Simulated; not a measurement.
## BaS (Fm-3m) at temperature and pressure

Aim: how pressure changes the thermal expansion of BaS.

Main program and level: unnamed code; DFT RPBE, scalar-relativistic, plane waves, PAW.

**1. The starting structure**

It takes space group Fm-3m (No. 225, cubic). The conventional cell has a = 6.388 Å, b = 6.388 Å, c = 6.388 Å, α = 90.00°, β = 90.00°, γ = 90.00°. Ba has 6 S at 3.19 Å nearest. Nearest to S lie 6 Ba at 3.19 Å. Farther neighbours and most contacts between anions are not listed.

As a file:

```cif
data_structure
_symmetry_space_group_name_H-M 'P 1'
_symmetry_Int_Tables_number 1
_cell_length_a 4.5166
_cell_length_b 4.5166
_cell_length_c 4.5166
_cell_angle_alpha 60.000
_cell_angle_beta 60.000
_cell_angle_gamma 60.000
_cell_volume 65.15
loop_
_atom_site_label
_atom_site_type_symbol
_atom_site_fract_x
_atom_site_fract_y
_atom_site_fract_z
_atom_site_occupancy
Ba1 Ba 0.00000 0.00000 0.00000 1
S2 S 0.50000 0.50000 0.50000 1
```

**2. A first coarse run**

A cheap single point shows whether the cell is a metal or an insulator and how far it is from rest; that sets the k-mesh and the occupations of what follows.

input.yaml reads:

```yaml
crystal:
  lattice:
    - [0.0, 3.19375, 3.19375]
    - [3.19375, 0.0, 3.19375]
    - [3.19375, 3.19375, 0.0]
  atoms:
    - { symbol: Ba, position: [0.0, 0.0, 0.0] }
    - { symbol: S, position: [0.5, 0.5, 0.5] }
kpoints:
  mp_grid: { grid: [6, 6, 6] }
hamiltonian:
  xc: rpbe
scf:
  occupations: { method: gaussian, width: 0.1 }
output:
  forces: true
  stress: true
  eigenvalues: true
```

Started as:

```bash
$ dft run input.yaml --threads 4 --pin off --max-ram 8192MiB --backend cpu --events-out ev --progress --plain --runs-dir out
```

Numbers of over 12 decimals in the logs are rounded to 6 here.

What it wrote:

```text
Engine: dft, aarch64-unknown-linux-gnu
Pseudopotentials: kind: paw
Pseudopotential: Ba, paw, valence charge 10, recommended cutoff 420 eV (normal), Ba.paw
Pseudopotential: S, paw, valence charge 6, recommended cutoff 420 eV (normal), S.paw
Functional definition: RPBE
  parameter kappa = 0.804
  parameter beta = 0.066725
  exchange = rpbe_x(kappa = kappa, mu = beta*pi^2/3)
  correlation = pbe_c(beta = beta)
Crystal: 2 atoms, lattice volume = 65.153 Å³
Basis set: ecut = 420 eV, 1243 PW (Γ), exchange–correlation on 64×64×64 points (8 copies of the dense FFT grid, shifted against one another)
Bands: 12, of which v1, the nominal top of the filled ones, is band 8 counted from 1 (7 counted from 0)
Symmetry: 48 space group operations
Space group: Fm-3m (ITA 225), of the structure as read, at distance tolerance 4.0e-5 Å
k-points: 16 of 216
Non-local potential: Ba, projectors of the file, l = 0: 3, l = 1: 2, l = 2: 2, l = 3: 2
Non-local potential: S, projectors of the file, l = 0: 2, l = 1: 2, l = 2: 2
PAW form: soft (Blöchl's): semilocal exchange-correlation on the pseudo side does not see the compensation charge
PAW frozen core: Ba, regenerated for the run's functional, and the local potential with it (the file was generated under x = pbe(κ = 0.804, μ = 0.219515), c = pbe(β = 0.066725))
PAW frozen core: S, regenerated for the run's functional, and the local potential with it (the file was generated under x = pbe(κ = 0.804, μ = 0.219515), c = pbe(β = 0.066725))
PAW one-centre angular grid: Ba, 194 points (default); XC on 64 Gauss nodes
PAW one-centre angular grid: S, 110 points (default); XC on 64 Gauss nodes
Initial density: superposition of atomic densities (neutral atoms: chi_scale 0, normalization atom), corrected by the library's trained network
Initial wavefunctions: pseudopotential atomic-orbital guess
Functional: x = rpbe, c = pbe(β = 0.066725)
SCF iter   1: F=—  HF=-6868.941016 eV  |F-HF|=—  |Δ(HF+E_count)|=         —  Δρ=1.73e-3  dr2=1.87e-3  ethr=1.77e-3  ⟨swp⟩=8.5  Hψ=1504  notcnv=0
preconditioner: auto → none  [insulator: Δε(μ)=2.349 eV  Ē_g=12.055 eV  σ=0.100 eV  W_gap=1.00  n_scr=14 (ndim 8)  ℏωp=17.2 eV  f_vac=0.000  D(μ)=0.00/eV (n_scr^D=0)  ε∞_Penn≈3.0]
SCF iter   2: F=—  HF=-6868.941435 eV  |F-HF|=—  |Δ(HF+E_count)|=   4.19e-4  Δρ=9.79e-4  dr2=4.63e-4  ethr=1.17e-5  ⟨swp⟩=2.2  Hψ=404  notcnv=0
SCF iter   3: F=—  HF=-6868.941509 eV  |F-HF|=—  |Δ(HF+E_count)|=   7.35e-5  Δρ=4.32e-4  dr2=1.52e-4  ethr=2.90e-6  ⟨swp⟩=2.0  Hψ=246  notcnv=0
SCF iter   4: F=—  HF=-6868.941546 eV  |F-HF|=—  |Δ(HF+E_count)|=   3.71e-5  Δρ=1.03e-4  dr2=1.58e-5  ethr=9.51e-7  ⟨swp⟩=2.6  Hψ=298  notcnv=0
SCF iter   5: F=—  HF=-6868.941537 eV  |F-HF|=—  |Δ(HF+E_count)|=   8.61e-6  Δρ=1.13e-5  dr2=6.95e-8  ethr=9.87e-8  ⟨swp⟩=2.0  Hψ=250  notcnv=0
SCF iter   6: F=-6868.941538 eV  HF=-6868.941538 eV  |F-HF|=1.40e-9  |Δ(HF+E_count)|=   1.74e-7  Δρ=7.65e-7  dr2=4.52e-10  ethr=4.34e-10  ⟨swp⟩=4.1  Hψ=1161  notcnv=0
SCF 1 converged in 6 iterations: F = -6868.941538 eV  dr2 = 4.52e-10
  greatest PAW one-centre occupation: 0.955 electrons in one spin orbital (limit 2), on the Ba atom at site 0 (counted from 0), in its partial waves of l = 0
SCF converged after 6 iterations
Free energy (F): -6868.941538 eV
Harris-Foulkes:  -6868.941538 eV  (|F-HF|=1.40e-9)
Internal energy: -6868.941538 eV  (E = F + TS)
E sigma→0 (E₀):  -6868.941538 eV
Fermi energy:    7.083108 eV
--- Per-component energies (eV) ---
  E_band       = -49.270588
  E_kinetic    = 276.993228
  E_local      = -401.907400  (includes V_loc(G=0)·N_el)
  E_nonlocal   = 84.137797
  E_hartree    = 128.200532
  E_xc         = -267.572873
  E_vxc        = -225.159285  (∫ρ·V_xc dr)
  E_paw        = -5838.468740  (= ΣΔE_a)
  E_vpaw       = -39.735874  (= ΣTr[D̂ρ^β])
  E_aug_tail   = -0.000000  (compensation charges beyond the density's cutoff)
  E_ewald      = -850.237565
  E_core_change = -0.086516  (= ΣΔE_core)
  E_smearing   = -0.000000  (= −TS)
  E_closure    = 0.000000  (closes the sum)
  Σ components = -6868.941538   (vs F -6868.941538, Δ=0.00e0)
--- Forces (eV/Å), atoms counted from 1 ---
  atom   1  Ba    -0.00000000     0.00000000    -0.00000000
  atom   2  S      0.00000000    -0.00000000    -0.00000000
  max |Σ_I F_I| component: 3.42e-30 eV/Å
--- Stress (GPa, compression-positive) ---
        2.422220       0.000000      -0.000000
        0.000000       2.422220       0.000000
       -0.000000       0.000000       2.422220
  P = ⅓ Tr σ = 2.4222 GPa (24.222 kbar)
--- Band table (eV; the first three rows and the last of 16) ---
  k-point 0: bands = [... 4 lower, -4.3668, 5.9058, 5.9058, 5.9058, 9.8290, 9.9735, 9.9735, 9.9735]
  k-point 1: bands = [... 4 lower, -3.8988, 5.3153, 5.5960, 5.5960, 9.9976, 10.3554, 10.3554, 10.7556]
  k-point 2: bands = [... 4 lower, -3.3562, 4.4594, 5.1089, 5.1089, 10.5081, 11.3882, 11.3882, 12.1936]
  k-point 15: bands = [... 4 lower, -3.8644, 5.0783, 5.4679, 5.5943, 9.2873, 11.5238, 12.2219, 12.9734]
```

It took 0.44 s on 4 threads of Arm Neoverse V2, shared host; peak memory 0.31 GiB; 1.2 s of CPU time.

This step gave:

```
pressure          : 2.422 GPa
gap on the k-mesh : 2.355 eV
volume per atom   : 32.58 Å³
```

The start is under 2.4 GPa at this level and looks like an insulator or semiconductor on this mesh.

**3. Relaxation**

Phonons are second derivatives about a minimum, so cell and atoms are relaxed first, inside the symmetry of the start.

input.yaml, the sections that differ from step 2:

```yaml
kpoints:
  mp_grid: { grid: [8, 8, 8] }
scf:
  occupations: { method: gaussian, width: 0.02 }
relax:
  adjacent_minimum: "off"
  f_tol: 0.005
  max_steps: 80
  cell: { stress_tol: 0.05 }
# crystal, hamiltonian, output: as in step 2
```

What it wrote:

```text
[...]
Crystal: 2 atoms, lattice volume = 65.153 Å³
Basis set: ecut = 420 eV, 1243 PW (Γ), exchange–correlation on 64×64×64 points (8 copies of the dense FFT grid, shifted against one another)
Bands: 12, of which v1, the nominal top of the filled ones, is band 8 counted from 1 (7 counted from 0)
Symmetry: 48 space group operations
[...]
k-points: 29 of 512
[...]
SCF iter   1: F=—  HF=-6868.941121 eV  |F-HF|=—  |Δ(HF+E_count)|=         —  Δρ=1.72e-3  dr2=1.88e-3  ethr=1.77e-3  ⟨swp⟩=10.0  Hψ=3011  notcnv=0
[...]
SCF iter   6: F=-6868.941644 eV  HF=-6868.941644 eV  |F-HF|=4.66e-9  |Δ(HF+E_count)|=   2.73e-8  Δρ=1.59e-6  dr2=1.30e-9  ethr=6.25e-10  ⟨swp⟩=6.8  Hψ=2099  notcnv=0
SCF 1 converged in 6 iterations: F = -6868.941644 eV  dr2 = 1.30e-9
[...]
relax step   1: F+E_penalty+E_count = -6868.94164360 eV  Δ(F+E_penalty+E_count) = +0.000e0 eV  max|allowed force component| = 3.221e-30 eV/Å  Δτ_max = 0.0000 Å  P = +2.421 GPa  Ω = 65.153 Å³  (6 SCF iters, dr2 threshold 1.00e-7 eV, accepted)
Crystal: 2 atoms, lattice volume = 69.926 Å³
Basis set: ecut = 420 eV, 1363 PW (Γ), exchange–correlation on 64×64×64 points (8 copies of the dense FFT grid, shifted against one another)
[...]
iter 1 solved again at ethr=1.85e-5 eV; its pass at ethr=3.10e-3 eV (dr2=2.97e-3 eV) is discarded
[...]
SCF iter   6: F=-6868.967842 eV  HF=-6868.967842 eV  |F-HF|=1.45e-8  |Δ(HF+E_count)|=   1.39e-6  Δρ=1.70e-6  dr2=2.26e-9  ethr=1.25e-9  ⟨swp⟩=7.8  Hψ=2246  notcnv=0
SCF 2 converged in 6 iterations: F = -6868.967842 eV  dr2 = 2.26e-9
relax step   2: F+E_penalty+E_count = -6868.96784154 eV  Δ(F+E_penalty+E_count) = -2.620e-2 eV  max|allowed force component| = 1.118e-29 eV/Å  Δτ_max = 0.0000 Å  P = -0.476 GPa  Ω = 69.926 Å³  energy of the carried Pulay correction = -6.180e-5 eV  (6 SCF iters, dr2 threshold 2.00e-7 eV, accepted)
Crystal: 2 atoms, lattice volume = 69.093 Å³
[...]
SCF iter   5: F=-6868.969222 eV  HF=-6868.969221 eV  |F-HF|=2.78e-8  |Δ(HF+E_count)|=   9.50e-7  Δρ=2.78e-6  dr2=8.14e-9  ethr=1.25e-9  ⟨swp⟩=7.0  Hψ=2150  notcnv=0
SCF 3 converged in 5 iterations: F = -6868.969222 eV  dr2 = 8.14e-9
relax step   3: F+E_penalty+E_count = -6868.96922150 eV  Δ(F+E_penalty+E_count) = -1.380e-3 eV  max|allowed force component| = 2.161e-30 eV/Å  Δτ_max = 0.0000 Å  P = -0.046 GPa  Ω = 69.093 Å³  energy of the carried Pulay correction = -5.134e-5 eV  (5 SCF iters, dr2 threshold 2.00e-7 eV, accepted)
[...]
SCF iter   1: F=—  HF=-6868.969290 eV  |F-HF|=—  |Δ(HF+E_count)|=         —  Δρ=1.41e-5  dr2=2.36e-8  ethr=1.69e-6  ⟨swp⟩=2.1  Hψ=3827  notcnv=0
eigensolver tolerance schedule: the retry pair's looser diagonalisation over-reported the residual by 11448.99 of it (diagonalisation noise at an unbounded share of the residual, at the tolerance the schedule requests for it); recorded, not acted on — ethr = c·dr2/N_el stays at c = 1.0e-1
[...]
SCF iter   2: F=—  HF=-6868.969269 eV  |F-HF|=—  |Δ(HF+E_count)|=   2.10e-5  Δρ=7.38e-6  dr2=7.50e-9  ethr=1.48e-10  ⟨swp⟩=3.1  Hψ=754  notcnv=0
[...]
SCF iter   5: F=-6868.969270 eV  HF=-6868.969270 eV  |F-HF|=4.91e-11  |Δ(HF+E_count)|=  4.87e-10  Δρ=8.81e-8  dr2=2.27e-12  ethr=1.00e-12  ⟨swp⟩=4.7  Hψ=1757  notcnv=0
SCF 4 converged in 5 iterations: F = -6868.969270 eV  dr2 = 2.27e-12
relax step   4: F+E_penalty+E_count = -6868.96926968 eV  Δ(F+E_penalty+E_count) = -4.818e-5 eV  max|allowed force component| = 2.021e-30 eV/Å  Δτ_max = 0.0000 Å  P = -0.046 GPa  Ω = 69.093 Å³  stress off target by 4.63e-2 GPa  SCF on the basis re-selected at this cell (its energy is not comparable with the rows above)  (5 SCF iters)
basis re-selected at this cell: Δ(F+E_penalty+E_count) = -4.818e-5 eV, ΔP = -0.000 GPa vs the last step (what re-selecting the basis moved, of the pressure what is left beyond the Pulay correction that the steps carried, after the strain that the cell walked since its last selection, with what the two solves' SCF thresholds leave and, on support functions, any second-order correction that the steps lacked; it is no m [...]
SCF converged after 5 iterations
Free energy (F): -6868.969270 eV
[...]
Internal energy: -6868.969270 eV  (E = F + TS)
E sigma→0 (E₀):  -6868.969270 eV
Fermi energy:    6.592820 eV
[...]
--- Stress (GPa, compression-positive) ---
       -0.046251      -0.000000      -0.000000
       -0.000000      -0.046251      -0.000000
       -0.000000       0.000000      -0.046251
  P = ⅓ Tr σ = -0.0463 GPa (-0.463 kbar)
--- Band table (eV; the first three rows and the last of 29) ---
  k-point 0: bands = [... 4 lower, -4.8191, 5.3759, 5.3759, 5.3759, 9.0099, 9.4178, 9.4178, 9.4178]
  k-point 1: bands = [... 4 lower, -4.6047, 5.0284, 5.2079, 5.2079, 9.3734, 9.5876, 9.6216, 9.6216]
  k-point 2: bands = [... 4 lower, -4.2364, 4.3850, 4.8647, 4.8647, 9.5799, 10.1948, 10.1948, 10.6879]
  k-point 28: bands = [... 4 lower, -4.3420, 4.4185, 4.9374, 4.9374, 9.7369, 9.7369, 11.4923, 12.0984]
--- Relaxed structure (3 steps of the walk, 3 accepted, 1 SCFs on fresh bases) ---
  F+E_penalty+E_count = -6868.96926968 eV   max|allowed force component| = 2.021e-30 eV/Å   (the final SCF, on the basis selected at the relaxed cell)
  cell:  # Å, volume = 69.0935 Å³
    - [0, 3.256885, 3.256885]
    - [3.256885, 0, 3.256885]
    - [3.256885, 3.256885, 0]
  atoms:
    - { symbol: Ba, position: [0, 0, 0] }
    - { symbol: S, position: [0.5, 0.5, 0.5] }
```

Run time: 2 s. Hardware: 4 threads; peak memory 0.36 GiB; 6.7 s of CPU time.

Step by step:

| step | energy less that of the first step (eV) | largest force component (eV/Å) | pressure (GPa) | volume (Å³) |
| --- | --- | --- | --- | --- |
| 1 | 0.0000 | 0.0000 | 2.42 | 65.15 |
| 2 | -0.0262 | 0.0000 | -0.48 | 69.93 |
| 3 | -0.0276 | 0.0000 | -0.05 | 69.09 |
| 4* | -0.0276 | 0.0000 | -0.05 | 69.09 |

Relaxation steps marked * repeat the geometry before them on a plane-wave basis chosen anew for their cell, so energy and pressure can jump there.

Forces are held to the 48 operations that the run works with; a distortion that breaks them can't arise in this run.

| conventional cell, symmetrised | before | after | change |
| --- | --- | --- | --- |
| a (Å) | 6.388 | 6.514 | +2.0 % |
| b (Å) | 6.388 | 6.514 | +2.0 % |
| c (Å) | 6.388 | 6.514 | +2.0 % |
| volume (Å³/atom) | 32.58 | 34.55 | +6.0 % |

The relaxed structure:

```xyz
2
Lattice="0.0000 3.2569 3.2569 3.2569 0.0000 3.2569 3.2569 3.2569 0.0000" Properties=species:S:1:pos:R:3 pbc="T T T"
Ba    0.0000    0.0000    0.0000
S     3.2569    3.2569    3.2569
```

Numbers from this step:

```yaml
pressure: -0.04625 GPa
gap_on_the_k_mesh: 2.434 eV
volume_per_atom: 34.55 Å³
```

The relaxation ends with a pressure of -0.05 GPa.

**4. Tight relaxation**

The thresholds are tightened for a last relaxation ahead of the phonons, and where mesh or smearing change with them the cell follows.

input.yaml, the sections that differ from step 3:

```yaml
crystal:
  lattice:
    - [0.0, 3.25688463, 3.25688463]
    - [3.25688463, 0.0, 3.25688463]
    - [3.25688463, 3.25688463, 0.0]
  atoms:
    - { symbol: Ba, position: [0.0, 0.0, 0.0] }
    - { symbol: S, position: [0.5, 0.5, 0.5] }
scf:
  occupations: { method: fixed }
relax:
  adjacent_minimum: "off"
  f_tol: 0.001
  max_steps: 60
  cell: { stress_tol: 0.01 }
# kpoints, hamiltonian, output: as in step 3
```

What it wrote:

```text
[...]
Crystal: 2 atoms, lattice volume = 69.093 Å³
Basis set: ecut = 420 eV, 1363 PW (Γ), exchange–correlation on 64×64×64 points (8 copies of the dense FFT grid, shifted against one another)
Bands: 12, of which v1, the nominal top of the filled ones, is band 8 counted from 1 (7 counted from 0)
Symmetry: 48 space group operations
[...]
k-points: 29 of 512
[...]
k-point 28: bands = [... 4 lower, -4.3286, 4.4288, 4.9502, 4.9502, 9.7506, 9.7506, 11.5115, 12.1167]
--- Relaxed structure (2 steps of the walk, 2 accepted, 1 SCFs on fresh bases) ---
[...]
cell:  # Å, volume = 68.9972 Å³
    - [0, 3.255371, 3.255371]
    - [3.255371, 0, 3.255371]
    - [3.255371, 3.255371, 0]
  atoms:
    - { symbol: Ba, position: [0, 0, 0] }
    - { symbol: S, position: [0.500000, 0.500000, 0.500000] }
[key lines of the parts left out:]
SCF converged after 7 iterations
Free energy (F): -6868.969282 eV
Fermi energy:    5.388083 eV
P = ⅓ Tr σ = 0.0053 GPa (0.053 kbar)
```

Wall time 1.6 s (4 threads); peak memory 0.36 GiB; 5.3 s of CPU time.

Little changed from the start: no atom moved by 0.005 Å and no cell edge by 0.1 %.

Numbers from this step:

```
pressure          : 0.005299 GPa
gap on the k-mesh : 2.432 eV
volume per atom   : 34.50 Å³
```

The residual pressure is 0.0053 GPa, small enough for phonons.

**5. Relaxation under pressure, pressure 2 GPa**

The study at pressure needs a start near its own equilibrium, so the cell is first relaxed to that pressure.

input.yaml, the sections that differ from step 4:

```yaml
crystal:
  lattice:
    - [0.0, 3.2553712156, 3.2553712156]
    - [3.2553712156, 0.0, 3.2553712156]
    - [3.2553712156, 3.2553712156, 0.0]
  atoms:
    - { symbol: Ba, position: [0.0, 0.0, 0.0] }
    - { symbol: S, position: [0.5, 0.5, 0.5] }
relax:
  adjacent_minimum: "off"
  f_tol: 0.001
  max_steps: 60
  cell: { stress_tol: 0.05, p_target: 2.0 }
# kpoints, hamiltonian, scf, output: as in step 4
```

What it wrote:

```text
[...]
Crystal: 2 atoms, lattice volume = 68.997 Å³
Basis set: ecut = 420 eV, 1363 PW (Γ), exchange–correlation on 64×64×64 points (8 copies of the dense FFT grid, shifted against one another)
Bands: 12, of which v1, the nominal top of the filled ones, is band 8 counted from 1 (7 counted from 0)
Symmetry: 48 space group operations
[...]
k-points: 29 of 512
[...]
k-point 28: bands = [... 4 lower, -3.8528, 4.7884, 5.4010, 5.4010, 10.2227, 10.2227, 12.1769, 12.7514]
--- Relaxed structure (3 steps of the walk, 3 accepted, 1 SCFs on fresh bases) ---
[...]
cell:  # Å, volume = 65.8085 Å³
    - [0, 3.204430, 3.204430]
    - [3.204430, 0, 3.204430]
    - [3.204430, 3.204430, 0]
  atoms:
    - { symbol: Ba, position: [0, 0, 0] }
    - { symbol: S, position: [0.5, 0.5, 0.5] }
[key lines of the parts left out:]
SCF converged after 6 iterations
Free energy (F): -6868.950591 eV
Fermi energy:    5.812653 eV
P = ⅓ Tr σ = 1.9550 GPa (19.550 kbar)
```

The job ended after 2.1 s (4 threads; peak memory 0.35 GiB; 7.1 s of CPU time).

Relaxation path:

| step | energy less that of the first step (eV) | largest force component (eV/Å) | pressure (GPa) | volume (Å³) |
| --- | --- | --- | --- | --- |
| 1 | 0.0000 | 0.0000 | 0.01 | 69.00 |
| 2 | 0.0310 | 0.0000 | 2.58 | 64.93 |
| 3 | 0.0187 | 0.0000 | 1.95 | 65.81 |
| 4* | 0.0187 | 0.0000 | 1.96 | 65.81 |

Relaxation steps marked * repeat the geometry before them on a plane-wave basis chosen anew for their cell, so energy and pressure can jump there.

Forces are held to the 48 operations that the run works with; a distortion that breaks them can't arise in this run.

| conventional cell, symmetrised | before | after | change |
| --- | --- | --- | --- |
| a (Å) | 6.511 | 6.409 | -1.6 % |
| b (Å) | 6.511 | 6.409 | -1.6 % |
| c (Å) | 6.511 | 6.409 | -1.6 % |
| volume (Å³/atom) | 34.50 | 32.90 | -4.6 % |

Final coordinates:

```
Ba S
1.0
     0.00000    3.20443    3.20443
     3.20443    0.00000    3.20443
     3.20443    3.20443    0.00000
Ba S
1 1
Cartesian
  0.0000 0.0000 0.0000
  3.2044 3.2044 3.2044
```

Numbers from this step:

* pressure: 1.955 GPa
* gap on the k-mesh: 2.370 eV
* volume per atom: 32.90 Å³

[end of part 1 of 3]

[Logs are printed without paths, hosts, clocks, repeated set-up lines and the standing remarks that a program may print on its own settings, such as how far it seeks lower states.]

[Hosts, paths, dates, database ids (printed as entryN), source tags and the programs' standing remarks are cut or masked in the printed files.]

[A step with changed settings may run another functional than the one named; its input shows which.]
